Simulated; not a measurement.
Computed with an electronic-structure code, DFT PBE, scalar-relativistic, plane waves, PAW. All cells share a 420 eV cutoff and Γ-centred k meshes spaced at most about 0.3 Å⁻¹ (about 0.25 or finer for metals, 2π included). No spin polarisation.

Each guess is relaxed in cell and atoms at zero pressure, on a coarse mesh first where it starts far from rest and then on a converged one. The steps can't lower the symmetry of the start, but it can rise. Energies are static (0 K, no zero-point motion).

Two unrelaxed guesses for RbSi2:

A.

```xyz
3
Lattice="3.2155 0.0000 0.0000 0.0000 3.2155 0.0000 0.0000 0.0000 6.6343" Properties=species:S:1:pos:R:3 pbc="T T T"
Rb    0.0000    0.0000    0.0000
Si    1.6077    1.6077    1.9571
Si    1.6077    1.6077    4.6772
```

B.

```xyz
3
Lattice="0.0000 3.0938 3.0938 3.0938 0.0000 3.0938 3.0938 3.0938 0.0000" Properties=species:S:1:pos:R:3 pbc="T T T"
Rb    0.0000    0.0000    0.0000
Si    1.5469    1.5469    1.5469
Si    4.6407    4.6407    4.6407
```

**Question.** Where do they end, and which end is lower?

**Answer.** A ends lower, by 0.97 eV/atom. A: P4/mmm at 22.9 Å³/atom → P4/mmm at 23.3 Å³/atom; B: Fm-3m at 19.7 Å³/atom → Fm-3m (fluorite type) at 32.1 Å³/atom. Counting Si atoms around Rb (those within 1.25 times the shortest such distance or 1.15 times the sum of covalent radii), the end of A and the end of B both have Rb 8. The end of A holds Si–Si pairs (shortest 2.33 Å); in the end of B the shortest Si–Si distance is 3.64 Å. End of A. Conventional cell: a = 2.991 Å, c = 7.812 Å. Around Rb lie 4 Rb at 2.99 Å and 8 Si at 3.46 Å; around Si lie 1 Si at 2.33 Å, 4 Si at 2.99 Å and 4 Rb at 3.46 Å. End of B. Conventional cell: a = 7.274 Å. Rb is surrounded by 8 Si at 3.15 Å; Si has 4 Rb at 3.15 Å and 6 Si at 3.64 Å.

Ends held by symmetry can be saddle points. Neither end is the lowest form computed: that has space group P-3m1 (No. 164) and lies 0.53 eV/atom below the better end. Even the lowest of the cells shown lies +0.60 eV/atom against the elements. Some candidate types were left out of the draw beforehand, so a known form may be missing.
